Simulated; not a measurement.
# CrB (Fm-3m): reference runs

Aim: a first look at CrB with PBE, on the cell as given and on a disturbed one.

Program: an electronic-structure code. These are calculated values, not measurements. Logs are shortened: lines on timing, memory, paths and dates and some standing lists are left out, and cuts for length are marked.

## (1) The crystal as given

It takes space group Fm-3m (No. 225, cubic). The conventional cell has a = 4.159 Å, b = 4.159 Å, c = 4.159 Å, α = 90.00°, β = 90.00°, γ = 90.00°. Around Cr (site symmetry m-3m) lie 6 B at 2.08 Å. B (site symmetry m-3m) has 6 Cr at 2.08 Å as nearest neighbours.

The cell was built by a generator and needn't be a form met in nature.

## (2) Single point, PBE, collinear spin, ferromagnetic start

The input, input.yaml:

```yaml
crystal:
  lattice:
    - [0.0, 2.07968, 2.07968]
    - [2.07968, 0.0, 2.07968]
    - [2.07968, 2.07968, 0.0]
  atoms:
    - { symbol: Cr, position: [0.5, 0.5, 0.5], spin: 3.0 }
    - { symbol: B, position: [0.0, 0.0, 0.0] }
hamiltonian:
  xc: pbe
  pseudopotentials: { kind: paw }
magnetization:
  spin_polarized: true
kpoints:
  mp_grid: { grid: [11, 11, 11] }
scf:
  occupations: { method: fermi_dirac, width: 0.05 }
output:
  forces: true
  stress: true
  eigenvalues: true
```

Potentials or basis: built-in PAW.

Started as:

```sh
$ dft run input.yaml --threads 2 --pin off --max-ram 5632MiB --backend cpu --events-out ev --progress --plain --runs-dir out
```

The log of the run:

```text
Warning: RAYON_NUM_THREADS=2 ignored (pool sized by the plan → 2); use --threads N
Engine: dft, x86_64-unknown-linux-gnu
Pseudopotentials: kind: paw
Pseudopotential: Cr, paw, valence charge 14, recommended cutoff 420 eV (normal), Cr.paw
Pseudopotential: B, paw, valence charge 3, recommended cutoff 420 eV (normal), B.paw
Functional definition: PBE
  parameter kappa = 0.804
  parameter beta = 0.06672455060314922
  exchange = pbe_x(kappa = kappa, mu = beta*pi^2/3)
  correlation = pbe_c(beta = beta)
Crystal: 2 atoms, lattice volume = 17.990 Å³
Basis set: ecut = 420 eV, 339 PW (Γ), exchange–correlation on 40×40×40 points (8 copies of the dense FFT grid, shifted against one another)
Bands: 14, of which v1, the nominal top of the filled ones, is band 9 counted from 1 (8 counted from 0)
Symmetry: 48 space group operations
Space group: Fm-3m (ITA 225), of the structure as read, at distance tolerance 2.6e-5 Å
Magnetic group: BNS 225.116 (UNI 1618), of the structure as read, at distance tolerance 2.6e-5 Å
k-points: 56 of 1331
Non-local potential: Cr, projectors of the file, l = 0: 3, l = 1: 2, l = 2: 3, l = 3: 1
Non-local potential: B, projectors of the file, l = 0: 2, l = 1: 2, l = 2: 1
PAW form: soft (Blöchl's): semilocal exchange-correlation on the pseudo side does not see the compensation charge
PAW one-centre angular grid: Cr, 590 points (default); XC on 64 Gauss nodes
PAW one-centre angular grid: B, 110 points (default); XC on 64 Gauss nodes
Initial density: superposition of atomic densities (chi_scale 0.1, normalization cell)
Starting moments: Σ|m| = 3 μB on 1 of 2 sites
Initial wavefunctions: pseudopotential atomic-orbital guess
Functional: x = pbe(κ = 0.804, μ = 0.2195149727645171), c = pbe(β = 0.06672455060314922)
SCF iter   1: F=—  HF=-3539.716600 eV  |F-HF|=—  |Δ(HF+E_count)|=         —  Δρ=3.21e-1 (↑3.21e-1 ↓9.20e-2)  dr2=1.88e1  dr2_m=5.16e0  M=0.255 μB ∫|m|=0.278 μB  β_m=0.30  ethr=3.10e-3  ⟨swp⟩=3.7  Hψ=6701  notcnv=0
Mixer restart at iter 1: flushing history
preconditioner: auto → none  [metal: Δε(μ)=0.028 eV  Ē_g=10.310 eV  σ=0.050 eV  W_gap=0.14  n_scr=8 (ndim 8)  ℏωp=26.3 eV  f_vac=0.000  D(μ)=1.24/eV (n_scr^D=14)  sad-step TF]
SCF iter   2: F=—  HF=-3535.191995 eV  |F-HF|=—  |Δ(HF+E_count)|=    4.52e0  Δρ=1.77e-1 (↑1.77e-1 ↓7.51e-2)  dr2=4.28e0  dr2_m=2.22e0  M=0.346 μB ∫|m|=0.368 μB  β_m=0.46  ethr=3.10e-3  ⟨swp⟩=3.0  Hψ=4222  notcnv=0  defer=39
SCF iter   3: F=—  HF=-3533.521703 eV  |F-HF|=—  |Δ(HF+E_count)|=    1.67e0  Δρ=4.57e-2 (↑3.82e-2 ↓4.57e-2)  dr2=4.05e-2  dr2_m=2.64e-1  M=0.267 μB ∫|m|=0.314 μB  β_m=0.69  ethr=3.10e-3  ⟨swp⟩=2.8  Hψ=3207  notcnv=0  defer=36
SCF iter   4: F=—  HF=-3533.802097 eV  |F-HF|=—  |Δ(HF+E_count)|=   2.80e-1  Δρ=1.39e-2 (↑1.39e-2 ↓6.35e-3)  dr2=7.93e-3  dr2_m=1.58e-2  M=0.068 μB ∫|m|=0.104 μB  β_m=0.84  ethr=2.38e-4  ⟨swp⟩=3.0  Hψ=4076  notcnv=0  defer=2
SCF iter   5: F=—  HF=-3533.806556 eV  |F-HF|=—  |Δ(HF+E_count)|=   4.46e-3  Δρ=6.67e-3 (↑3.85e-3 ↓6.67e-3)  dr2=1.58e-2  dr2_m=3.56e-4  M=0.015 μB ∫|m|=0.026 μB  β_m=0.89  ethr=4.67e-5  ⟨swp⟩=2.1  Hψ=3243  notcnv=0  defer=2
SCF iter   6: F=—  HF=-3533.802364 eV  |F-HF|=—  |Δ(HF+E_count)|=   4.19e-3  Δρ=3.35e-3 (↑3.32e-3 ↓3.35e-3)  dr2=7.56e-3  dr2_m=5.27e-6  M=0.001 μB ∫|m|=0.004 μB  β_m=0.74  ethr=4.67e-5  ⟨swp⟩=2.0  Hψ=3141  notcnv=0  defer=2
SCF iter   7: F=—  HF=-3533.801708 eV  |F-HF|=—  |Δ(HF+E_count)|=   6.56e-4  Δρ=1.92e-3 (↑1.92e-3 ↓1.29e-3)  dr2=1.81e-3  dr2_m=1.71e-5  M=0.003 μB ∫|m|=0.005 μB  β_m=0.87  ethr=4.45e-5  ⟨swp⟩=1.2  Hψ=1708  notcnv=0  defer=2
SCF iter   8: F=—  HF=-3533.801490 eV  |F-HF|=—  |Δ(HF+E_count)|=   2.17e-4  Δρ=6.49e-4 (↑6.49e-4 ↓1.80e-4)  dr2=1.18e-4  dr2_m=1.00e-5  M=0.002 μB ∫|m|=0.003 μB  β_m=0.94  ethr=1.06e-5  ⟨swp⟩=1.5  Hψ=1696  notcnv=0  defer=2
SCF iter   9: F=—  HF=-3533.801478 eV  |F-HF|=—  |Δ(HF+E_count)|=   1.26e-5  Δρ=1.44e-4 (↑1.44e-4 ↓3.37e-5)  dr2=5.57e-6  dr2_m=5.93e-7  M=0.000 μB ∫|m|=0.001 μB  β_m=0.76  ethr=6.96e-7  ⟨swp⟩=1.8  Hψ=1903  notcnv=0  defer=2
SCF iter  10: F=—  HF=-3533.801477 eV  |F-HF|=—  |Δ(HF+E_count)|=   1.25e-6  Δρ=2.33e-5 (↑2.33e-5 ↓9.07e-6)  dr2=5.22e-8  dr2_m=4.11e-8  M=0.000 μB ∫|m|=0.000 μB  β_m=0.88  ethr=3.28e-8  ⟨swp⟩=2.0  Hψ=1923  notcnv=0  defer=2
SCF iter  11: F=—  HF=-3533.801477 eV  |F-HF|=—  |Δ(HF+E_count)|=   1.82e-8  Δρ=3.99e-6 (↑2.69e-6 ↓3.99e-6)  dr2=8.33e-9  dr2_m=1.43e-10  M=-0.000 μB ∫|m|=0.000 μB  β_m=0.92  ethr=3.07e-10  ⟨swp⟩=1.6  Hψ=1882  notcnv=0  defer=2
SCF iter  12: F=-3533.801477 eV  HF=-3533.801477 eV  |F-HF|=1.33e-9  |Δ(HF+E_count)|=   1.86e-9  Δρ=1.46e-6 (↑1.35e-6 ↓1.46e-6)  dr2=1.48e-9  dr2_m=4.50e-12  M=-0.000 μB ∫|m|=0.000 μB  ethr=4.90e-11  ⟨swp⟩=1.4  Hψ=4238  notcnv=0
SCF 1 converged in 12 iterations: F = -3533.801477 eV  dr2 = 1.48e-9
WARN: the starting moments were not kept: the SCF closed with an absolute magnetisation of 4.9e-6 μB, where they sum to 3 μB in size (1 site). That is at most 0.1 of that sum. Measured as dr2_m measures the in/out step, that magnetisation stands 2.1e-11 eV from none, at or under the dr2_threshold of 1.0e-7 eV: it is no larger than a step whose dr2_m would equal this threshold. The system may hold no moment; this SCF shows only that its start led to no more than that. To try another start: raise the starting moments (crystal.atoms[].spin, magnetization.per_species, magnetization.initial_magnetization, or on a non-collinear deck that types none of these the spinor_matrix: blocks that start its atoms; where the total moment is fixed, keep their sum and leave initial_magnetization as it is; typed ones take the place of any that the run laid by itself, positive ones on a crystal's lanthanoids without a Hubbard term where scf.initial_density.shell_occupations: [] is typed) or, if the notice of its spin-set hold's release reads "site moments contracting" or "site moments show no strong build", lengthen the hold (scf.mixing.spin_hold: { on: { confirm: 4 } }). Each may lead to a state that holds a moment. A second SCF, from the converged charge density, with the starting moments and any scf.initial_density.shell_occupations laid on it anew, would have followed, and was not run: the deck does not ask for one (magnetization.retry_lost_moments is false, the default). To let it run, set magnetization.retry_lost_moments: true and run the deck again, where that key's refused combinations let it; where memory then withholds it, that run's warning says so.
SCF converged after 12 iterations
Magnetization: -0.0000 μB (8.5000 up, 8.5000 down)
Absolute magnetization: 0.0000 μB (∫|ρ↑−ρ↓|, with the PAW one-centre terms)
Spin contamination: 0.0000 ħ² per cell (⟨S²⟩ above its minimum at these occupations)
Per-site moments (μB) at R_I (Å): [(-3.8674989780610365e-6, 0.8578680000000002), (1.881404524815211e-7, 0.8578680000000002)]
Free energy (F): -3533.801477 eV
Harris-Foulkes:  -3533.801477 eV  (|F-HF|=1.33e-9)
Internal energy: -3533.790124 eV  (E = F + TS)
E sigma→0 (E₀):  -3533.795800 eV
Entropy (-TS):   -0.011353 eV (-5.676 meV/atom)
Fermi energy:    16.589952 eV
--- Per-component energies (eV) ---
  E_band       = -158.820483
  E_kinetic    = 392.805420
  E_local      = -1388.563498  (includes V_loc(G=0)·N_el)
  E_nonlocal   = 90.785715
  E_hartree    = 602.985177
  E_xc         = -172.784252
  E_vxc        = -217.658580  (∫ρ·V_xc dr)
  E_paw        = -1273.613635  (= ΣΔE_a)
  E_vpaw       = -242.162071  (= ΣTr[D̂ρ^β])
  E_aug_tail   = 0.000406  (compensation charges beyond the density's cutoff)
  E_ewald      = -1785.405456
  E_smearing   = -0.011353  (= −TS)
  E_closure    = 0.000000  (closes the sum)
  Σ components = -3533.801477   (vs F -3533.801477, Δ=0.00e0)
--- Forces (eV/Å), atoms counted from 1 ---
  atom   1  Cr     0.00000000    -0.00000000     0.00000000
  atom   2  B     -0.00000000     0.00000000     0.00000000
  max |Σ_I F_I| component: 8.74e-29 eV/Å
--- Stress (GPa, compression-positive) ---
        0.002295       0.000000      -0.000000
        0.000000       0.002295       0.000000
        0.000000       0.000000       0.002295
  P = ⅓ Tr σ = 0.0023 GPa (0.023 kbar)
--- Band table (eV; the first three rows and the last of 112) ---
  k-point 0 ↑: bands = ["-55.3758", "-26.6286", "-26.6286", "-26.6286", "4.7662", "15.3120", "15.3120", "15.3120", "16.0797", "16.0797", "20.8120", "20.8120", "20.8120", "31.2964"]
  k-point 1 ↑: bands = ["-55.3730", "-26.6490", "-26.6310", "-26.6310", "4.9775", "15.0491", "15.3029", "15.3029", "15.8421", "15.8421", "20.6419", "21.2940", "21.2940", "30.9720"]
  k-point 2 ↑: bands = ["-55.3657", "-26.7033", "-26.6373", "-26.6373", "5.5933", "14.3238", "14.7739", "14.7739", "15.9400", "15.9400", "20.2158", "22.3778", "22.3778", "30.0542"]
  k-point 55 ↓: bands = ["-55.3301", "-26.8005", "-26.7872", "-26.7152", "9.6454", "12.3934", "12.5206", "13.7109", "17.4972", "18.0227", "18.3796", "20.3398", "21.0615", "30.9193"]
```

Run time: 2.7 s. Hardware: 2 threads of Intel Xeon Platinum 8259CL at 2.50GHz (Skylake/Cascade Lake), shared host; peak memory 0.33 GiB.

What came out:

* Free energy: -3533.8015 eV
* Pressure: 0.0 GPa
* Band gap on the k mesh: none (metal or under the smearing width)
* Net moment: 0.00 μB per cell
* Absolute moment: 0.00 μB per cell

Levels at points of the mesh, in eV from the Fermi level:
Spin up:
| k point | band 4 | band 5 | band 6 | band 7 | band 8 | band 9 | band 10 | band 11 | band 12 | band 13 |
| --- | --- | --- | --- | --- | --- | --- | --- | --- | --- | --- |
| (0.00, 0.00, 0.00) | -43.22 | -11.82 | -1.28 | -1.28 | -1.28 | -0.51 | -0.51 | 4.22 | 4.22 | 4.22 |
Spin down:
```tsv
k point	band 6	band 7	band 8	band 9	band 10	band 11
(0.00, 0.00, 0.00)	-1.28	-1.28	-1.28	-0.51	-0.51	4.22
```

Caveat: the starting moments collapsed, and a magnetic state may lie lower; the starting moments weren't kept.

## (3) Single point, PBE, collinear spin, ferromagnetic start (atoms moved at random, drawn with an rms of 0.05 Å)

Changes to input.yaml since step 2:

```diff
@@ -6,4 +6,4 @@
   atoms:
-    - { symbol: Cr, position: [0.5, 0.5, 0.5], spin: 3.0 }
-    - { symbol: B, position: [0.0, 0.0, 0.0] }
+    - { symbol: Cr, position: [0.506953, 0.506743, 0.480672], spin: 3.0 }
+    - { symbol: B, position: [0.003879, 0.019968, -0.010122] }
 hamiltonian:
```

Potentials or basis: built-in PAW.

Started as:

```sh
$ dft run input.yaml --threads 2 --pin off --max-ram 5632MiB --backend cpu --events-out ev --progress --plain --runs-dir out
```

Wall time 43 s (2 threads of Intel Xeon Platinum 8259CL at 2.50GHz (Skylake/Cascade Lake), shared host); peak memory 0.72 GiB.

It converged, with:

| Item | Value |
| --- | --- |
| Free energy | -3533.7850 eV |
| Pressure | 0.4 GPa |
| Largest force | 0.625 eV/Å |
| Band gap on the k mesh | none (metal or under the smearing width) |
| Net moment | 0.00 μB per cell |
| Absolute moment | 0.00 μB per cell |

Forces in eV/Å, atoms in the order of the input:
```
Cr   0.554  0.150  0.248
B   -0.554 -0.150 -0.248
```

Stress tensor (GPa, compression positive):
```
 0.85 -0.13 -0.22
-0.13  0.05 -0.06
-0.22 -0.06  0.17
```

Levels at points of the mesh, in eV from the Fermi level:
Spin up:
| k point | band 5 | band 6 | band 7 | band 8 | band 9 | band 10 | band 11 | band 12 |
| --- | --- | --- | --- | --- | --- | --- | --- | --- |
| (0.00, 0.00, 0.00) | -11.82 | -1.29 | -1.29 | -1.27 | -0.54 | -0.51 | 4.25 | 4.26 |
Spin down:
```
           k point  band 6  band 7  band 8  band 9  band 10  band 11
(0.00, 0.00, 0.00)   -1.29   -1.29   -1.27   -0.54    -0.51     4.25
```

Caveat: the starting moments collapsed, and a magnetic state may lie lower; the starting moments weren't kept.
